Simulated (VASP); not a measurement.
# Mo3P2 (Fmmm) in VASP: further runs, part 2 of 2

VASP 6.6.1.

## (4) Single point, PBE

This run uses another cell than the first one, of 19.07 Å³/atom, 1.311 times its volume.

Contents of INCAR:

```
  ALGO = Fast
  EDIFF = 1E-6
  ENCUT = 520
  GGA = PE
  ISIF = 2
  ISMEAR = 0
  LASPH = T
  LCHARG = T
  LELF = T
  LREAL = F
  LVHAR = T
  LWAVE = F
  NBANDS = 63
  NELM = 100
  PREC = Accurate
  SIGMA = 0.1
```

Contents of KPOINTS:

```
k-points
0
Gamma
  4 4 4
```

Contents of POSCAR:

```
Mo3P2
1.0
    0.0000000000      4.0662861382      6.1700757095
    3.8001491655      0.0000000000      6.1700757095
    3.8001491655      4.0662861382      0.0000000000
Mo P
6 4
Direct
    0.7197000000      0.1333000000      0.2803000000
    0.8667000000      0.2803000000      0.1333000000
    0.2803000000      0.8667000000      0.7197000000
    0.1333000000      0.7197000000      0.8667000000
    0.8519000000      0.8519000000      0.1481000000
    0.1481000000      0.1481000000      0.8519000000
    0.7180000000      0.2820000000      0.7180000000
    0.2820000000      0.7180000000      0.2820000000
    0.2500000000      0.2500000000      0.2500000000
    0.7500000000      0.7500000000      0.7500000000
```

Potentials or basis: VASP PAW PBE potentials, release 64 (Mo_sv, P).

Launch:

```
> cat potpaw_PBE.64/Mo_sv/POTCAR potpaw_PBE.64/P/POTCAR > POTCAR
> mpirun -np 1 vasp_std > vasp.out
```

OUTCAR:

```text
EDIFF = 1E-6
   ENCUT = 520
   GGA = PE
   ISIF = 2
   ISMEAR = 0
   LASPH = T
   LREAL = F
   NELM = 100
   PREC = Accurate

 ion  position               nearest neighbor table
   1  0.720  0.133  0.280-   2 1.81   5 1.82   8 2.92   7 2.92   7 2.99   8 2.99  10 3.00   9 3.00
                             4 3.14   6 3.15
   2  0.867  0.280  0.133-   1 1.81   6 1.82   7 2.92   8 2.92   7 2.99   8 2.99   9 3.00  10 3.00
                             3 3.14   5 3.15
   3  0.280  0.867  0.720-   4 1.81   6 1.82   7 2.92   8 2.92   7 2.99   8 2.99   9 3.00  10 3.00
                             2 3.14   5 3.15
   4  0.133  0.720  0.867-   3 1.81   5 1.82   8 2.92   7 2.92   7 2.99   8 2.99  10 3.00   9 3.00
                             1 3.14   6 3.15
   5  0.852  0.852  0.148-   1 1.82   4 1.82   7 2.93   8 2.93   9 3.05   9 3.05  10 3.05  10 3.05
                             2 3.15   3 3.15
   6  0.148  0.148  0.852-   2 1.82   3 1.82   7 2.93   8 2.93  10 3.05  10 3.05   9 3.05   9 3.05
                             1 3.15   4 3.15
   7  0.718  0.282  0.718-   3 2.92   2 2.92   1 2.92   4 2.92   6 2.93   5 2.93   3 2.99   2 2.99
                             1 2.99   4 2.99
   8  0.282  0.718  0.282-   4 2.92   1 2.92   3 2.92   2 2.92   5 2.93   6 2.93   3 2.99   2 2.99
                             1 2.99   4 2.99
   9  0.250  0.250  0.250-   1 3.00   2 3.00   3 3.00   4 3.00   5 3.05   5 3.05   6 3.05   6 3.05

  10  0.750  0.750  0.750-   1 3.00   2 3.00   3 3.00   4 3.00   6 3.05   6 3.05   5 3.05   5 3.05

  LATTYP: Found a face centered orthorhombic cell.
 ALAT       =     7.6002983310
 B/A-ratio  =     1.0700332964
 C/A-ratio  =     1.6236403996

  Lattice vectors:

 A1 = (   0.0000000000,   4.0662861382,   6.1700757095)
 A2 = (   3.8001491655,   0.0000000000,   6.1700757095)
 A3 = (   3.8001491655,   4.0662861382,   0.0000000000)

Analysis of symmetry for initial positions (statically):
=====================================================================
 Subroutine PRICEL returns:
 Original cell was already a primitive cell.

 Routine SETGRP: Setting up the symmetry group for a
[... 160 lines left out ...]
 non-spin polarized calculation
 RMM-DIIS sequential band-by-band and
 Gauss-broadening in eV      SIGMA  =   0.10
  energy-cutoff  :      520.00
  volume of cell :      190.69
 maximum number of plane-waves:      5153
 NGX is ok and might be reduce to    56
   NGX = 27   NGY = 27   NGZ = 21

 number of electron     104.0000000 magnetization

 Free energy of the ion-electron system (eV)
  ---------------------------------------------------
  ext. energy  EPLUGINS =         0.00000000
  ---------------------------------------------------
  free energy    TOTEN  =       -53.35301564 eV

  energy without entropy =      -53.31750462  energy(sigma->0) =      -53.33526013

 E-fermi :   8.0871     XC(G=0): -10.9332

 val. band max:        8.0501774147   @ k =   0.0000   0.5000   0.5000
 cond. band min:       8.0995321674   @ k =   0.5000   0.2500   0.2500
 fundamental gap:      0.0493547527
 Fermi energy:         8.0870867974

 k-point     1 :       0.0000    0.0000    0.0000
  band No.  band energies     occupation
      1     -55.8307      2.00000
      2     -54.8536      2.00000
      3     -54.8262      2.00000
      4     -52.5325      2.00000
      5     -52.4541      2.00000
      6     -50.9973      2.00000
[... 1177 lines left out ...]
     62      11.2389      0.00000
     63      11.7303      0.00000

------------------------ aborting loop because EDIFF is reached ----------------------------------------

  FORCE on cell =-STRESS in cart. coord.  units (eV):
  Direction    XX          YY          ZZ          XY          YZ          ZX
  --------------------------------------------------------------------------------------
  -------------------------------------------------------------------------------------
  Total      112.4527389     -4.6733663    115.2049953     -0.0000000      0.0000000      0.0000000
  in kB      944.8471367    -39.2664225    967.9720650     -0.0000000      0.0000000      0.0000000
  external PRESSURE =     624.5175931 kB  Pullay stress =       0.0000000 kB

 VOLUME and BASIS-vectors are now :
 -----------------------------------------------------------------------------
  energy-cutoff  :      520.00
  volume of cell :      190.69
      direct lattice vectors                 reciprocal lattice vectors
     0.000000000  4.066286138  6.170075709    -0.131573783  0.122962326  0.081036283
     3.800149166  0.000000000  6.170075709     0.131573783 -0.122962326  0.081036283
     3.800149166  4.066286138  0.000000000     0.131573783  0.122962326 -0.081036283

 POSITION                                       TOTAL-FORCE (eV/Angst)
 -----------------------------------------------------------------------------------
      1.57174      4.06629      5.26307        19.223734      0.000000    -11.700716
      1.57174      4.06629      7.07708        19.223734      0.000000     11.700716
      6.02856      4.06629      7.07708       -19.223734      0.000000     11.700716
      6.02856      4.06629      5.26307       -19.223734      0.000000    -11.700716
      3.80015      4.06629     10.51257        -0.000000      0.000000    -22.445202
      3.80015      4.06629      1.82758        -0.000000      0.000000     22.445202
      3.80015      5.83919      6.17008        -0.000000     -0.720431      0.000000
      3.80015      2.29339      6.17008        -0.000000      0.720431      0.000000
      1.90007      2.03314      3.08504        -0.000000     -0.000000     -0.000000
      5.70022      6.09943      9.25511        -0.000000      0.000000      0.000000
 -----------------------------------------------------------------------------------
    total drift:                                0.000000      0.000000      0.000000

  FREE ENERGIE OF THE ION-ELECTRON SYSTEM (eV)
  ---------------------------------------------------
  free  energy   TOTEN  =       -53.3530156370 eV

  energy  without entropy=      -53.3175046209  energy(sigma->0) =      -53.33526013
```

OSZICAR:

```text
N       E                     dE             d eps       ncg     rms          rms(c)
DAV:   1     0.123775143737E+04    0.12378E+04   -0.63281E+04  2468   0.162E+03
DAV:   2    -0.104858873685E+00   -0.12379E+04   -0.12079E+04  2554   0.488E+02
DAV:   3    -0.554365575822E+02   -0.55332E+02   -0.53932E+02  2865   0.934E+01
DAV:   4    -0.568378270110E+02   -0.14013E+01   -0.13881E+01  2752   0.130E+01
DAV:   5    -0.568700892558E+02   -0.32262E-01   -0.32207E-01  2794   0.186E+00    0.144E+02
RMM:   6    -0.536520089787E+02    0.32181E+01   -0.10746E+01  2448   0.101E+01    0.845E+01
RMM:   7    -0.536592198733E+02   -0.72109E-02   -0.49748E+00  2551   0.850E+00    0.309E+00
RMM:   8    -0.533779421386E+02    0.28128E+00   -0.99673E-01  2624   0.378E+00    0.163E+00
RMM:   9    -0.533521819758E+02    0.25760E-01   -0.23867E-01  2711   0.172E+00    0.607E-01
RMM:  10    -0.533528229270E+02   -0.64095E-03   -0.46486E-02  2868   0.689E-01    0.260E-01
RMM:  11    -0.533529862842E+02   -0.16336E-03   -0.77034E-03  2914   0.310E-01    0.168E-01
RMM:  12    -0.533529901270E+02   -0.38429E-05   -0.15280E-03  2975   0.143E-01    0.443E-02
RMM:  13    -0.533530079727E+02   -0.17846E-04   -0.39378E-04  2925   0.719E-02    0.229E-02
RMM:  14    -0.533530163360E+02   -0.83634E-05   -0.91106E-05  3157   0.332E-02    0.970E-03
RMM:  15    -0.533530155224E+02    0.81364E-06   -0.19476E-05  2646   0.171E-02    0.417E-03
RMM:  16    -0.533530156370E+02   -0.11459E-06   -0.44366E-06  2095   0.718E-03
   1 F= -.53353016E+02 E0= -.53335260E+02  d E =-.355110E-01
```

stdout:

```text
POSCAR found type information on POSCAR MoP
 POSCAR found :  2 types and      10 ions
 scaLAPACK will be used
 LDA part: xc-table for (Slater+PW92), standard interpolation
 POSCAR, INCAR and KPOINTS ok, starting setup
 FFT: planning ... GRIDC
 FFT: planning ... GRID_SOFT
 FFT: planning ... GRID
 WAVECAR not read
 entering main loop
```

It took 5.6 min on 1 thread of Intel Xeon Platinum 8259CL at 2.50GHz (Skylake/Cascade Lake), shared host; peak memory 0.42 GiB.

What came out:

* Free energy: -53.3530 eV
* Pressure: 62.5 GPa
* Largest force: 22.505 eV/Å
* Band gap on the k mesh: none (metal or under the smearing width)

Forces on the atoms (eV/Å):
```
Mo   19.224   0.000 -11.701
Mo   19.224   0.000  11.701
Mo  -19.224   0.000  11.701
Mo  -19.224   0.000 -11.701
Mo    0.000   0.000 -22.445
Mo    0.000   0.000  22.445
P     0.000  -0.720   0.000
P     0.000   0.720   0.000
P     0.000   0.000   0.000
P     0.000   0.000   0.000
```

Caveat: the pressure on the cell as given is tens of GPa; forces of over 1 eV/Å show positions far from the minimum, so gaps and moduli don't describe the material at rest.

## (5) The runs side by side

```tsv
cell	k mesh	mesh quality	gap on the mesh (eV)	pressure (GPa)	largest force (eV/Å)
Fmmm, 14.54 Å³/atom	4 × 4 × 4	coarse	none	0.3	0.06
R-3c, 15.33 Å³/atom	6 × 6 × 6	not flagged	none	0.2	0.01
Fmmm, 19.07 Å³/atom	4 × 4 × 4	not flagged	none	62.5	22.50
```

Alike in all rows: task single point; level PBE; potentials or basis VASP PAW PBE potentials, release 64 (Mo_sv, P); no spin polarisation; cutoff (eV) 520; smearing gaussian 0.1 eV.

Caveats: some runs use coarse meshes; the pressure on the cell as given is tens of GPa (some runs); forces of over 1 eV/Å show positions far from the minimum, so gaps and moduli don't describe the material at rest (some runs).

Absolute energies hang on the potentials; compare differences alone.
